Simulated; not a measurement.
Method: DFT PBE, scalar-relativistic, plane waves, PAW. All cells share a 420 eV cutoff and Γ-centred k meshes spaced at most about 0.3 Å⁻¹ (about 0.25 or finer for metals, 2π included). No spin polarisation in the final relaxations.

Each of these unrelaxed guesses is relaxed in cell and atoms within its symmetry. A guess keeps its type if space group and coordination stay and the shape of the cell changes little (axis ratios within about 15 %, angles within 6°); the volume may change.

1. Al3B2Sb5

Space group I-4m2 (No. 119). a = 3.919 Å, b = 3.919 Å, c = 27.710 Å, α = 90.00°, β = 90.00°, γ = 90.00°
```json
{"atom": "Al", "site": "2d", "symmetry": "-4m2", "x": "0.5000", "y": "0.0000", "z": "0.2500"}
{"atom": "Al", "site": "4f", "symmetry": "2mm.", "x": "0.5000", "y": "0.0000", "z": "0.4500"}
{"atom": "B", "site": "4f", "symmetry": "2mm.", "x": "0.0000", "y": "0.5000", "z": "0.3500"}
{"atom": "Sb", "site": "4e", "symmetry": "2mm.", "x": "0.5000", "y": "0.5000", "z": "0.1000"}
{"atom": "Sb", "site": "4e", "symmetry": "2mm.", "x": "0.0000", "y": "0.0000", "z": "0.2000"}
{"atom": "Sb", "site": "2a", "symmetry": "-4m2", "x": "0.0000", "y": "0.0000", "z": "0.0000"}
```

2. LiSi3N2

Space group C2/m (No. 12). a = 9.849 Å, b = 4.288 Å, c = 3.263 Å, α = 90.00°, β = 101.34°, γ = 90.00°
| atom | site | symmetry | x | y | z |
| --- | --- | --- | --- | --- | --- |
| Li | 2a | 2/m | 0.0000 | 0.0000 | 0.0000 |
| Si | 4i | m | 0.6467 | 0.5000 | 0.5892 |
| Si | 2b | 2/m | 0.0000 | 0.5000 | 0.0000 |
| N | 4i | m | 0.8358 | 0.5000 | 0.4214 |

3. BP4

Space group I4/mmm (No. 139). a = 4.181 Å, b = 4.181 Å, c = 10.781 Å, α = 90.00°, β = 90.00°, γ = 90.00°
```tsv
atom	site	symmetry	x	y	z
B	2a	4/mmm	0.0000	0.0000	0.0000
P	4e	4mm	0.0000	0.0000	0.3860
P	4d	-4m2	0.0000	0.5000	0.2500
```

4. Zr2PbO

Space group P-3m1 (No. 164). a = 4.590 Å, b = 4.590 Å, c = 4.001 Å, α = 90.00°, β = 90.00°, γ = 120.00°
```json
{"atom": "Zr", "site": "2d", "symmetry": "3m.", "x": "0.3333", "y": "0.6667", "z": "0.4540"}
{"atom": "Pb", "site": "1b", "symmetry": "-3m.", "x": "0.0000", "y": "0.0000", "z": "0.5000"}
{"atom": "O", "site": "1a", "symmetry": "-3m.", "x": "0.0000", "y": "0.0000", "z": "0.0000"}
```

Question: Which guesses survive the relaxation?

Answer: Guess 1 keeps its type.

```json
{"guess": "1", "kept": "yes", "start group": "I-4m2", "end group": "I-4m2", "V start (Å³/atom)": "21.3", "V end": "25.2", "b/a and c/a, end over start": "1.00, 1.04", "nearest neighbours start": "Al 4, B 4, Sb 4", "nearest neighbours end": "Al 4, B 4, Sb 4"}
{"guess": "2", "kept": "no", "start group": "C2/m", "end group": "Cmmm", "V start (Å³/atom)": "11.3", "V end": "14.7", "b/a and c/a, end over start": "-", "nearest neighbours start": "Li 6, N 5, Si 5/6", "nearest neighbours end": "Li 4, N 3, Si 1/4"}
{"guess": "3", "kept": "no", "start group": "I4/mmm", "end group": "I4/mmm", "V start (Å³/atom)": "18.8", "V end": "15.6", "b/a and c/a, end over start": "1.00, 0.51", "nearest neighbours start": "B 16, P 4/5", "nearest neighbours end": "B 2, P 1/4"}
{"guess": "4", "kept": "no", "start group": "P-3m1", "end group": "P-3m1", "V start (Å³/atom)": "18.2", "V end": "18.4", "b/a and c/a, end over start": "1.00, 2.65", "nearest neighbours start": "O 2, Pb 2, Zr 6", "nearest neighbours end": "O 6, Pb 12, Zr 3"}
```

Neighbours count within 15 % of an atom's shortest distance; end groups are read at 0.02 Å (0.05 Å in metals).

Spin–orbit coupling, which can matter for Pb and Sb, is left out. In LiSi3N2 Cmmm, BP4 I4/mmm an odd number of electrons in the primitive cell allows no gap without spin; a larger cell or a magnetic state could open one. A magnetic state wasn't ruled out in cells without spin, among them BP4 I4/mmm. Cells relaxed within their symmetry can be saddle points.

In counts of neighbours, a slash parts the counts of unlike sites.

Cost: 4 of the runs behind this (PBE cell relaxation; inputs of 4 to 10 atoms) took 67 s to 17 min of wall time each, on 1 to 4 threads of AMD EPYC (Zen 3) or Arm Neoverse V2. Launch command of the longest: `dft run input.yaml --threads 1 --pin off --max-ram 2560MiB --backend cpu --events-out ev --progress --plain --runs-dir out`. The hosts were shared, and the program was a development build.
